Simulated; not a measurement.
Theory: DFT PBE, scalar-relativistic, plane waves, PAW. Cutoff 420 eV, Γ-centred meshes of about 0.25 Å⁻¹ or finer for metals and 0.3 Å⁻¹ for insulators (2π included), Gaussian smearing. No spin polarisation.

Temperature and zero-point effects are left out.

Two forms of B₂P₅ were relaxed alike.

1.

```cif
data_structure
_symmetry_space_group_name_H-M 'P-42m'
_symmetry_Int_Tables_number 111
_cell_length_a 4.5526
_cell_length_b 4.5526
_cell_length_c 4.8232
_cell_angle_alpha 90.000
_cell_angle_beta 90.000
_cell_angle_gamma 90.000
_cell_volume 99.97
loop_
_atom_site_label
_atom_site_type_symbol
_atom_site_symmetry_multiplicity
_atom_site_Wyckoff_symbol
_atom_site_fract_x
_atom_site_fract_y
_atom_site_fract_z
_atom_site_occupancy
B1 B 2 f 0.50000 0.00000 0.50000 1
P1 P 1 a 0.00000 0.00000 0.00000 1
P2 P 4 n 0.71451 0.28549 0.73443 1
```

2.

```cif
data_structure
_symmetry_space_group_name_H-M 'P-3m1'
_symmetry_Int_Tables_number 164
_cell_length_a 3.2842
_cell_length_b 3.2842
_cell_length_c 23.6414
_cell_angle_alpha 90.000
_cell_angle_beta 90.000
_cell_angle_gamma 120.000
_cell_volume 220.83
loop_
_atom_site_label
_atom_site_type_symbol
_atom_site_symmetry_multiplicity
_atom_site_Wyckoff_symbol
_atom_site_fract_x
_atom_site_fract_y
_atom_site_fract_z
_atom_site_occupancy
B1 B 2 c 0.00000 0.00000 0.19185 1
B2 B 2 d 0.33333 0.66667 0.40795 1
P1 P 2 c 0.00000 0.00000 0.27582 1
P2 P 2 d 0.66667 0.33333 0.16752 1
P3 P 2 d 0.66667 0.33333 0.43232 1
P4 P 2 d 0.33333 0.66667 0.32432 1
P5 P 2 d 0.33333 0.66667 0.02617 1
```

Problem. Which would you expect to be lower, and how large is the difference?

Solution. They are level within the accuracy (4 meV/atom apart, with cell 1 the lower in these runs). Cell 1 has space group P-42m (No. 111), 14.3 Å³/atom and no gap on its mesh; cell 2 has space group P-3m1 (No. 164), 15.8 Å³/atom and no gap. Cell 1 holds P–P units of three or more atoms (shortest 2.24 Å); cell 2 holds P–P nets (shortest 2.22 Å). Even the lower one lies +0.04 eV/atom against the reference forms of the elements (uncorrected), so neither is stable at this level. In cell 1, around B lie 4 P at 1.98 Å; P on a site of symmetry -42m is surrounded by 4 P at 2.24 Å; around P on a site of symmetry m lie 2 B at 1.98 Å and 1 P at 2.24 Å. In cell 2, B on its first site is surrounded by 4 P at 1.98–1.99 Å; B on its second site has 4 P at 1.98 Å; P on its first site is surrounded by 1 B at 1.99 Å and 3 P at 2.22 Å; 4 more sites not described. Both come from trial cells of a structure search, whose lowest cell (Pm, 17.4 Å³/atom) lies 138 meV/atom below the lower of the two.

For metals, differences of a few meV/atom aren't resolved. No dispersion correction is applied, so the spacing and binding between layers, chains or molecules are poorly described (P-3m1), and this can change margins and order among such cells. In P-42m an odd number of electrons in the primitive cell allows no gap without spin; a larger cell or a magnetic state could open one. Cells relaxed within their symmetry can be saddle points. Some candidate types were left out of the draw beforehand, so a known form may be missing.

Time and hardware: 3 of the runs behind this (PBE cell relaxation; inputs of 7 to 14 atoms) needed 55 s to 4.1 min of wall time each, on 1 to 4 threads of Arm Neoverse V2. Launch command of the longest: `dft run input.yaml --threads 4 --pin off --max-ram 10240MiB --backend cpu --events-out ev --progress --plain --runs-dir out`. The hosts were shared, and the program was a development build.
